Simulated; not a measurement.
# What a trial cell of B4C relaxes into

Method: DFT PBE, scalar-relativistic, plane waves, PAW. Cutoff 420 eV, Γ-centred k mesh, Gaussian smearing, no spin polarisation in the final step.

B4C was placed on the sites of a reported VP4 cell (C2/c, No. 15), with C in place of V, B in place of P, at a guessed volume.

```xyz
10
Lattice="2.0111 -4.2053 0.0000 2.0111 4.2053 0.0000 -1.6018 0.0000 4.2013" Properties=species:S:1:pos:R:3 pbc="T T T"
B     0.8068    1.8793    0.7924
B     2.4144    1.8793    1.3083
B     1.6135   -1.8793    3.4089
B     0.0059   -1.8793    2.8930
B     0.0269    0.7618    2.8485
B     1.5925    0.7618    3.4535
B     2.3934   -0.7618    1.3528
B     0.8278   -0.7618    0.7478
C     1.6106   -3.6779    1.0503
C     0.8097    3.6779    3.1510
```

Cell and atoms relax at zero pressure; the relaxation can't lower the symmetry of the start. After a coarse first stage the cell is made exact in the group found at 0.06 Å.

Energies over the elements count from the elements' standard structures at the same level, with no empirical corrections.

**Question.** Which crystal results?

**Answer.** It keeps C2/c (No. 15), but not the shape of the type it started on. Conventional cell: a = 4.187 Å, b = 7.795 Å, c = 4.283 Å, β = 109.0°. Around B on Wyckoff site f (4 atoms of the primitive cell) lie 3 B at 1.75–1.80 Å and 1 C at 1.75 Å; B on Wyckoff site f (4 atoms of the primitive cell) has 1 C at 1.62 Å, 2 B at 1.73–1.76 Å and 1 C at 1.82 Å (next B at 2.03 Å); C has 2 B at 1.62 Å and 4 B at 1.75–1.82 Å.

```cif
data_structure
_symmetry_space_group_name_H-M 'C2/c'
_symmetry_Int_Tables_number 15
_cell_length_a 4.1870
_cell_length_b 7.7950
_cell_length_c 4.2835
_cell_angle_alpha 90.000
_cell_angle_beta 108.963
_cell_angle_gamma 90.000
_cell_volume 132.21
loop_
_atom_site_label
_atom_site_type_symbol
_atom_site_symmetry_multiplicity
_atom_site_Wyckoff_symbol
_atom_site_fract_x
_atom_site_fract_y
_atom_site_fract_z
_atom_site_occupancy
B1 B 8 f 0.17734 0.51441 0.18458 1
B2 B 8 f 0.64665 0.68346 0.64752 1
C1 C 4 e 0.50000 0.66664 0.25000 1
```

**Question.** What are its volume, energy, density and gap?

**Answer.** The volume per atom is 6.61 Å³, the density is 2.78 g/cm³ and the energy over the elements is 0.74 eV/atom. The gap on the 10×10×10 mesh is 0 eV (a metal).

The final run used a 10×10×10 mesh on its 10-atom cell and 0.10 eV smearing. For metals, differences of a few meV/atom aren't resolved. Symmetry constrained the relaxation, so the result can be a saddle point. The steps took of the order of 8 core-minutes in all.